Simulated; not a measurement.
All numbers below come from DFT PBE, scalar-relativistic, plane waves, PAW, and for the lanthanide a 4f-in-core norm-conserving potential. Settings: cutoff 660 eV, Γ-centred meshes spaced at most about 0.3 Å⁻¹, and about 0.25 Å⁻¹ or finer for metals (2π included), Gaussian smearing. No spin polarisation in the final relaxations.

Temperature and zero-point effects are left out. All come from trial cells, and lower structures may exist.

Question: These unrelaxed guesses for Pr3BeSb are each relaxed within their symmetry. Order them by the energy at which they end, lowest first.
A.

```xyz
10
Lattice="6.8150 0.0000 0.0000 -3.4075 5.9020 0.0000 0.0000 0.0000 5.7101" Properties=species:S:1:pos:R:3 pbc="T T T"
Pr    3.4075    4.2128    1.4275
Pr   -1.9447    5.0574    4.2826
Pr    1.4628    0.8446    1.4275
Pr    0.0000    1.6891    4.2826
Pr    5.3522    0.8446    1.4275
Pr    1.9447    5.0574    4.2826
Be    0.0000    0.0000    0.0000
Be    0.0000    0.0000    2.8551
Sb    0.0000    3.9346    4.2826
Sb    3.4075    1.9673    1.4275
```

B.

```xyz
5
Lattice="4.7229 0.0000 0.0000 0.0000 4.7229 0.0000 0.0000 0.0000 4.7229" Properties=species:S:1:pos:R:3 pbc="T T T"
Pr    0.0000    2.3615    2.3615
Pr    2.3615    0.0000    2.3615
Pr    2.3615    2.3615    0.0000
Be    0.0000    0.0000    0.0000
Sb    2.3615    2.3615    2.3615
```

C.

```xyz
5
Lattice="4.9159 0.0000 0.0000 0.0000 4.9159 0.0000 0.0000 0.0000 4.9159" Properties=species:S:1:pos:R:3 pbc="T T T"
Pr    2.4579    0.0000    0.0000
Pr    0.0000    2.4579    0.0000
Pr    0.0000    0.0000    2.4579
Be    0.0000    0.0000    0.0000
Sb    2.4579    2.4579    2.4579
```

Answer: C (ends in Pm-3m, antiperovskite type, 0 meV/atom), A (ends in P6_3/mmc, 0.57 eV/atom), B (ends in Pm-3m, antiperovskite type, 0.66 eV/atom).

Spin–orbit coupling, which can matter for Sb, is left out. Cells relaxed within their symmetry can be saddle points. Some structure types and database cells were kept out of the candidates from the start, so a known form may be missing.

The lanthanide is trivalent by construction, without f bands, f moments or other valences.

Time and hardware: 3 of the runs behind this (PBE cell relaxation; inputs of 5 to 10 atoms) took 80 s to 19 min of wall time each, on one thread of Intel Xeon at 2.5 GHz (Skylake/Cascade Lake). Launch command: `dft run input.yaml --threads 1 --pin off --max-ram 2560MiB --backend cpu --events-out ev --progress --plain --runs-dir out`. The hosts were shared with other jobs. The program was a development build.
